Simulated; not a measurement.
All numbers below come from DFT PBE, scalar-relativistic, plane waves, PAW. Settings: cutoff 420 eV, Γ-centred meshes spaced at most about 0.3 Å⁻¹ (2π included), Gaussian smearing. No spin polarisation.

Formation energies are uncorrected and refer to the elements' standard structures at the same level.

All energies are static (0 K, no zero-point motion). The comparison covers the computed candidates alone. Kohn–Sham gaps at this level usually fall short of measured ones. The reference form of S is held partly by dispersion forces, which this level lacks.

A search for BeCd3S4 gave 5 distinct relaxed structures. Coordination counts S atoms around Be and Cd (those within 1.25 times the shortest such distance or 1.15 times the sum of covalent radii). Cells relaxed within their symmetry can be saddle points.

Question: What is the best candidate for BeCd3S4?

Answer: The one with Be and Cd ordered on wurtzite sites, space group Pmn2_1 (No. 31), reached from: a cell proposed by chemical analogy. It has a = 7.965 Å, b = 6.909 Å, c = 6.543 Å, 22.5 Å³/atom, a gap of 1.66 eV on the mesh. Be has 4 S at 2.13–2.14 Å; Cd on a site of symmetry 1 has 4 S at 2.54–2.56 Å; Cd on a site of symmetry m is surrounded by 4 S at 2.55–2.59 Å; S on a site of symmetry m has 1 Be at 2.13 Å and 3 Cd at 2.54–2.55 Å; 2 more sites not described. Its energy over the elements is −0.736 eV/atom. A negative formation energy is needed for stability but isn't enough: competing phases decide. An observed structure of this formula, if there is one, may be missing.

```
Be Cd S
1.0
     7.96454    0.00000    0.00000
     0.00000    6.90916    0.00000
     0.00000    0.00000    6.54326
Be Cd S
2 6 8
Cartesian
  0.0000 5.7139 6.4974
  3.9823 1.1953 3.2258
  5.9520 4.6442 3.2500
  2.0125 4.6442 3.2500
  0.0000 1.0430 3.2261
  1.9698 2.2650 6.5216
  5.9948 2.2650 6.5216
  3.9823 5.8662 6.4977
  0.0000 5.6725 2.0835
  0.0000 0.8133 5.7847
  1.7644 4.7164 5.8009
  6.2001 4.7164 5.8009
  3.9823 1.2366 5.3551
  3.9823 6.0958 2.5131
  2.2179 2.1927 2.5293
  5.7467 2.1927 2.5293
```

Question: How much higher is the P-43m structure with 29.8 Å³/atom and coordination Be 4, Cd 4 (reached from: TaCu3Se4 type (P-43m))?

Answer: 124 meV/atom. Its gap on the mesh is 1.51 eV.

Question: How much higher is the P-4m2 structure with 22.7 Å³/atom and coordination Be 4, Cd 4 (reached from: a cell proposed by chemical analogy)?

Answer: 54 meV/atom. Its gap on the mesh is 1.42 eV.
